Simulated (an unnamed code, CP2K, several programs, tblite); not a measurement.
Energy against volume for an ordered 4-atom cell of Ba2SO on the rocksalt lattice (P4/mmm), at fixed shape and fractional coordinates, computed by several methods (PBE and r2SCAN, where shown, with plane waves in the unnamed code); the cell shown is that of r2SCAN. With free coordinates or axes held, a curve is too stiff, and on another method's shape its minimum isn't the method's own volume. It is tetragonal, P4/mmm (No. 123); a = 4.293 Å, c = 6.078 Å in the conventional setting, 28.00 Å³ an atom. O has 6 Ba at 3.04 Å; Ba has 4 S at 3.04 Å and 2 O at 3.04 Å; S has 6 Ba at 3.04 Å; Ba has 4 O at 3.04 Å and 2 S at 3.04 Å. These are computed values for a spin-unpolarised cell that may be hypothetical; none is a measurement. Energies count from each curve's lowest point; fits are third-order Birch-Murnaghan.

```
CELL_PARAMETERS angstrom
4.29302 0.00000 0.00000
0.00000 4.29302 0.00000
0.00000 0.00000 6.07753
ATOMIC_POSITIONS crystal
O 0.00000 0.00000 0.00000
Ba 0.00000 0.00000 0.50000
S 0.50000 0.50000 0.50000
Ba 0.50000 0.50000 0.00000
```

**Question.** r2SCAN, on the shape of its own relaxed cell, gives
```
V (Å³/atom)  E (meV/atom)
     26.322         18.44
     27.162          4.34
     28.002          0.00
     28.842          3.95
     29.682         14.94
```
What equilibrium volume and bulk modulus follow?

**Answer.** V₀ = 28.00 Å³ an atom and B₀ = 53 GPa.

GFN2-xTB (tblite), on the shape of the cell shown, as a cluster of 32 atoms at the zone centre:
```
V (Å³/atom)  E (meV/atom)
     24.642          0.00
     26.322         66.48
     28.002        134.12
     29.682        201.95
     31.362        266.59
```
This method gives a far smaller gap than DFT in a full basis, or none.
The lowest point is an end point, so the minimum isn't bracketed.

PBE/SZV (CP2K), on the shape of the cell shown:
```csv
V (Å³/atom),E (meV/atom)
24.642,588.75
26.322,357.56
28.002,193.13
29.682,78.24
31.362,0.00
```
This method gives a far smaller gap than DFT in a full basis, or none.
The lowest point is an end point, so the minimum isn't bracketed.

light PBE (260 eV, its own mesh), on the shape of the cell shown:
```csv
V (Å³/atom),E (meV/atom)
25.762,70.66
26.882,18.26
28.002,8.55
29.122,0.00
30.242,16.18
31.362,37.46
```
The points scatter about a smooth fit, as a low cutoff and a light mesh can make them, so no fit is quoted.

PBE, on the shape of its own relaxed cell:
```
V (Å³/atom)  E (meV/atom)
     26.516         17.39
     27.362          4.12
     28.208          0.00
     29.054          3.67
     29.901         13.93
```
V₀ = 28.21 Å³ an atom and B₀ = 49 GPa.

The runs are scalar-relativistic, without spin-orbit coupling.

Wall time of the runs, where recorded: PBE single point in the unnamed code (11 runs, 4 atoms), 0.51 to 2.7 s each on 2 threads; r2SCAN single point in the unnamed code (5 runs, 4 atoms), 6.1 to 6.6 s each on 2 threads. They ran on Arm Neoverse V1. The times give a sense of scale, and aren't a controlled comparison. The hosts were shared, and the unnamed code was a development build.
